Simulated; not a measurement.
Theory: DFT PBE, scalar-relativistic, plane waves, PAW. All cells share a 420 eV cutoff and Γ-centred k meshes spaced at most about 0.3 Å⁻¹ (about 0.25 or finer for metals, 2π included). Collinear spin in cells that started with moments and kept them past the coarse steps, no spin elsewhere.

Each of these unrelaxed guesses is relaxed in cell and atoms within its symmetry. A guess keeps its type if space group and coordination stay and the shape of the cell changes little (axis ratios within about 15 %, angles within 6°); the volume may change.

1. YPtC2N2

```
Y Pt C N
1.0
     4.01066    0.00000    0.00000
     1.56318    4.27080    0.00000
     0.64090    1.97383    8.36503
Y Pt C N
1 1 2 2
Direct
  0.50000 0.50000 0.50000
  0.00000 0.00000 0.00000
  0.18095 0.81905 0.81905
  0.81905 0.18095 0.18095
  0.29139 0.70861 0.70861
  0.70861 0.29139 0.29139
```

2. MnCrC4N4 (collinear spin from parallel moments)

```
Mn Cr C N
1.0
     5.93285    0.00000    0.00000
     0.00000    5.93285    0.00000
     0.00000    0.00000    5.93285
Mn Cr C N
1 1 4 4
Direct
  0.50000 0.50000 0.50000
  0.00000 0.00000 0.00000
  0.18859 0.18859 0.18859
  0.18859 0.81141 0.81141
  0.81141 0.18859 0.81141
  0.81141 0.81141 0.18859
  0.30245 0.30245 0.30245
  0.30245 0.69755 0.69755
  0.69755 0.30245 0.69755
  0.69755 0.69755 0.30245
```

3. ScCN

```
Sc C N
1.0
     3.66043    0.00000    0.00000
     1.67364    4.02400    0.00000
     0.35446    1.49562    8.33606
Sc C N
2 2 2
Direct
  0.00000 0.00000 0.00000
  0.50000 0.00000 0.50000
  0.80968 0.38065 0.80968
  0.19032 0.61935 0.19032
  0.69955 0.60090 0.69955
  0.30045 0.39910 0.30045
```

Question: Which guesses survive the relaxation?

Answer: Guess 2 keeps its type.

```csv
guess,kept,start group,end group,V start (Å³/atom),V end,"b/a and c/a, end over start",nearest neighbours start,nearest neighbours end
1,no,P-1,Immm,23.9,16.5,-,"C 1, N 1, Pt 2, Y 2","C 1, N 1, Pt 2, Y 4"
2,yes,P-43m,P-43m,20.9,21.4,"1.00, 1.00","C 1, Cr 4, Mn 4, N 1","C 1, Cr 4, Mn 4, N 1"
3,no,P-1,P-1,20.5,11.4,"0.89, 0.69","C 1, N 1, Sc 2","C 1, N 1, Sc 6/8"
```

Neighbours count within 15 % of an atom's shortest distance; end groups are read at 0.02 Å (0.05 Å in metals).

Spin–orbit coupling, which can matter for Pt, is left out. In such compounds of Cr and Mn a zero gap at this level may well be an artefact, since no Hubbard U is applied. Another magnetic order may lie lower. Cells relaxed within their symmetry can be saddle points.

In counts of neighbours, a slash parts the counts of unlike sites.

Timing: 3 of the runs behind this (PBE cell relaxation; inputs of 6 to 10 atoms) took 2.5 to 8.9 min of wall time each, on one thread of various AMD EPYC and Intel Xeon processors. Launch command: `dft run input.yaml --threads 1 --pin off --max-ram 2560MiB --backend cpu --events-out ev --progress --plain --runs-dir out`. The hosts were shared with other jobs. The program was a development build.
